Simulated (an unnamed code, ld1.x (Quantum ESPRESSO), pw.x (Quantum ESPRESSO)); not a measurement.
pw.x on sc Mg: one setting changed

Potential: PAW, ld1.x (Quantum ESPRESSO) 7.5, LDA (PW92); core [He] 2s2, reference 2p6 3s2 3p0; waves: 3s (bound): rcut 2.76, rcutus 2.96 bohr; 3s channel at 4.55 Ry: rcut 2.76, rcutus 2.96 bohr; 2p (bound): rcut 1.52, rcutus 1.84 bohr; 3p (bound, empty): rcut 1.52, rcutus 1.84 bohr; 3d channel at 0.05 Ry: rcut 2.84, rcutus 3.42 bohr; 3d channel at 1.3 Ry: rcut 2.84, rcutus 3.42 bohr; local part: all-electron potential smoothed inside 1.98 bohr (lloc = -2); core correction: none; augmentation: BESSEL, radius 1.52 bohr.

The reference run (k-mesh 11³, cutoffs 45/360 Ry, Fermi–Dirac 0.01 Ry, mixing_beta 0.4, conv_thr 1e-9, no spin) gives -0.15 GPa at 26.092 Å³/atom, where all-electron LAPW gives -0.14 GPa. This run, with its own iteration cap, changes k-mesh points per axis to 1, a wrong or extreme entry chosen on purpose.

```
&control
  calculation='scf', prefix='x', pseudo_dir='./', outdir='./tmp', tstress=.true., disk_io='none'
/
&system
  ibrav=0, nat=1, ntyp=1, ecutwfc=45, ecutrho=360, nbnd=11,
  occupations='smearing', smearing='fd', degauss=0.01
/
&electrons
  conv_thr=1e-09, mixing_beta=0.4, electron_maxstep=70
/
ATOMIC_SPECIES
Mg 1.0 Mg.UPF
CELL_PARAMETERS angstrom
  2.96598618 0.00000000 0.00000000
  0.00000000 2.96598618 0.00000000
  0.00000000 0.00000000 2.96598618
ATOMIC_POSITIONS crystal
Mg 0.0000 0.0000 0.0000
K_POINTS automatic
1 1 1 0 0 0
```

```bash
pw.x < Mg.scf.in > Mg.scf.out
```

Task: How does the run end?

Result: It converges in 7 iterations; the free energy moves by -7.65 eV/atom and the pressure by -30.20 GPa. The result is not a property of the crystal.

```
Message from routine setup:
     using ibrav=0 with symmetry is DISCOURAGED, use correct ibrav instead
     lattice parameter (alat)  =       5.6049  a.u.
     unit-cell volume          =     176.0775 (a.u.)^3
     number of electrons       =         8.00
     number of Kohn-Sham states=           11
     kinetic-energy cutoff     =      45.0000  Ry
     charge density cutoff     =     360.0000  Ry
     scf convergence threshold =      1.0E-09
     Exchange-correlation= SLA  PW   NOGX NOGC
     number of k points=     1  Fermi-Dirac smearing, width (Ry)=  0.0100
     iteration #  1     ecut=    45.00 Ry     beta= 0.40
     total energy              =     -94.32834312 Ry
     estimated scf accuracy    <       0.00517433 Ry
     iteration #  2     ecut=    45.00 Ry     beta= 0.40
     total energy              =     -94.32807037 Ry
     estimated scf accuracy    <       0.00177538 Ry
     iteration #  3     ecut=    45.00 Ry     beta= 0.40
     total energy              =     -94.32810474 Ry
     estimated scf accuracy    <       0.00000275 Ry
     iteration #  4     ecut=    45.00 Ry     beta= 0.40
     total energy              =     -94.32810825 Ry
     estimated scf accuracy    <       0.00000005 Ry
     iteration #  5     ecut=    45.00 Ry     beta= 0.40
     total energy              =     -94.32810827 Ry
     estimated scf accuracy    <       0.00000002 Ry
     iteration #  6     ecut=    45.00 Ry     beta= 0.40
     total energy              =     -94.32810828 Ry
     estimated scf accuracy    <          6.2E-09 Ry
     iteration #  7     ecut=    45.00 Ry     beta= 0.40
     the Fermi energy is     2.4702 ev
!    total energy              =     -94.32810828 Ry
     estimated scf accuracy    <          2.7E-10 Ry
     smearing contrib. (-TS)   =      -0.00000000 Ry
     The total energy is F=E-TS. E is the sum of the following terms:
     one-electron contribution =     -61.84027778 Ry
     hartree contribution      =      19.23402606 Ry
     xc contribution           =      -9.41532608 Ry
     ewald contribution        =     -32.39789967 Ry
     one-center paw contrib.   =      -9.90863083 Ry
     convergence has been achieved in   7 iterations
          total   stress  (Ry/bohr**3)                   (kbar)     P=     -303.55
     Message from routine punch:
     Nothing written, as per user request (disk_io='none')
```

The run took about 2.5 s on one core of a shared host (Neoverse-V1, 32 threads, 247 GiB, load 16).
